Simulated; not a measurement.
A plane-wave DFT run (scalar-relativistic PAW potentials unless the input names others): input and command.

```yaml
crystal:
  lattice:
    - [-1.4057958751, 2.340279343, 4.413625427]
    - [1.4057958751, -2.340279343, 4.413625427]
    - [1.4057958751, 2.340279343, -4.413625427]
  atoms:
    - { symbol: Ti, position: [0.7005864456, 0.2005864456, 0.5] }
    - { symbol: Ti, position: [0.2994135544, 0.7994135544, 0.5] }
    - { symbol: Cd, position: [0.0, 0.0, 0.0] }
basis:
  ecutwfc: 420
kpoints:
  mp_grid: { grid: [18, 18, 18] }
hamiltonian:
  xc: pbe
scf:
  occupations: { method: gaussian, width: 0.1 }
  max_iter: 75
output:
  forces: true
  eigenvalues: true
  stress: true
total_charge: 0.5
```

```bash
dft run input.yaml --threads 1 --pin off --max-ram 2560MiB --backend cpu --events-out ev --progress --plain --runs-dir out
```

Abridged log:
```
Pseudopotentials: kind: paw
Pseudopotential: Ti, paw, valence charge 12, recommended cutoff 420 eV (normal)
Pseudopotential: Cd, paw, valence charge 20, recommended cutoff 420 eV (normal)
Functional definition: PBE
Crystal: 3 atoms, lattice volume = 58.083 Å³
Basis set: ecut = 420 eV, 1129 PW (Γ), FFT grids on a1+a3, a2+a3, a3, exchange–correlation on 64×40×72 points (8 copies of the dense FFT grid, shifted against one another)
Bands: 27, of which v1, the nominal top of the filled ones, is band 22 counted from 1 (21 counted from 0)
Symmetry: 8 space group operations
Space group: Immm (ITA 71), of the structure as read, at distance tolerance 3.9e-5 Å
k-points: 865 of 5832
Initial density: superposition of atomic densities (neutral atoms scaled as one to the charged cell's electrons: chi_scale 0, normalization atom), corrected by the library's trained network
Initial wavefunctions: pseudopotential atomic-orbital guess
Functional: x = pbe(κ = 0.804, μ = 0.21951497), c = pbe(β = 0.06672455)
SCF iter   1: F=—  HF=-13260.232328 eV  |F-HF|=—  |Δ(HF+E_count)|=         —  Δρ=5.56e-2  dr2=1.76e0  ethr=1.77e-3  ⟨swp⟩=3.5  Hψ=78096  notcnv=0
SCF iter   2: F=—  HF=-13259.697056 eV  |F-HF|=—  |Δ(HF+E_count)|=   5.35e-1  Δρ=1.75e-2  dr2=2.99e-1  ethr=1.77e-3  ⟨swp⟩=2.3  Hψ=52314  notcnv=0  defer=339
SCF iter   3: F=—  HF=-13259.614928 eV  |F-HF|=—  |Δ(HF+E_count)|=   8.21e-2  Δρ=6.04e-3  dr2=4.20e-2  ethr=6.87e-4  ⟨swp⟩=2.0  Hψ=35652  notcnv=0  defer=339
SCF iter   4: F=—  HF=-13259.604142 eV  |F-HF|=—  |Δ(HF+E_count)|=   1.08e-2  Δρ=1.21e-3  dr2=2.02e-3  ethr=9.65e-5  ⟨swp⟩=2.1  Hψ=33294  notcnv=0  defer=338
SCF iter   5: F=—  HF=-13259.603596 eV  |F-HF|=—  |Δ(HF+E_count)|=   5.46e-4  Δρ=2.73e-4  dr2=7.78e-5  ethr=4.64e-6  ⟨swp⟩=2.0  Hψ=29775  notcnv=0  defer=336
SCF iter   6: F=—  HF=-13259.603574 eV  |F-HF|=—  |Δ(HF+E_count)|=   2.17e-5  Δρ=8.96e-5  dr2=5.33e-6  ethr=1.79e-7  ⟨swp⟩=2.0  Hψ=26945  notcnv=0  defer=336
SCF iter   7: F=—  HF=-13259.603574 eV  |F-HF|=—  |Δ(HF+E_count)|=   1.40e-7  Δρ=3.17e-5  dr2=6.62e-7  ethr=1.23e-8  ⟨swp⟩=2.1  Hψ=33815  notcnv=0  defer=336
SCF iter   8: F=-13259.603574 eV  HF=-13259.603574 eV  |F-HF|=1.35e-8  |Δ(HF+E_count)|=   5.65e-8  Δρ=9.46e-6  dr2=4.24e-8  ethr=2.30e-10  ⟨swp⟩=6.4  Hψ=94725  notcnv=0
SCF 1 converged in 8 iterations: F = -13259.603574 eV  dr2 = 4.24e-8
SCF converged after 8 iterations
Free energy (F): -13259.603574 eV
Harris-Foulkes:  -13259.603574 eV  (|F-HF|=1.35e-8)
Internal energy: -13259.586155 eV  (E = F + TS)
E sigma→0 (E₀):  -13259.594864 eV
Entropy (-TS):   -0.017419 eV (-5.806 meV/atom)
Fermi energy:    13.061553 eV
--- Forces (eV/Å), atoms counted from 1 ---
  atom   1  Ti     0.00000000     0.00000000    -0.00430327
  atom   2  Ti     0.00000000     0.00000000     0.00430327
  atom   3  Cd     0.00000000     0.00000000     0.00000000
--- Stress (GPa, compression-positive) ---
        5.612716       0.000000       0.000000
        0.000000       6.344326       0.000000
        0.000000       0.000000       5.446297
  P = ⅓ Tr σ = 5.8011 GPa (58.011 kbar)
```

Problem. What is wrong with this input?

Solution. The fault is a net charge on a solid that should be neutral, 0.5 electrons a cell too few, offset by a uniform background, so that energy and pressure hang on that convention (total_charge: not typed → 0.5, the first being the value of the sound run). Setting it back cures it. The run converged all the same, with a total energy on another zero, pressure 5.80 GPa (with the neutralising background of the charged cell), largest force 0.004 eV/Å, no gap on the mesh, so convergence alone doesn't show that an input is right. A reference run on usual settings, whose relaxation ended at this geometry, converged, and the end of its own relaxation has pressure 0.00 GPa, largest force 0.002 eV/Å, no gap on the mesh.

Time: 120 s on 1 thread of Arm Neoverse N1, on a shared host, peak memory 1.1 GiB.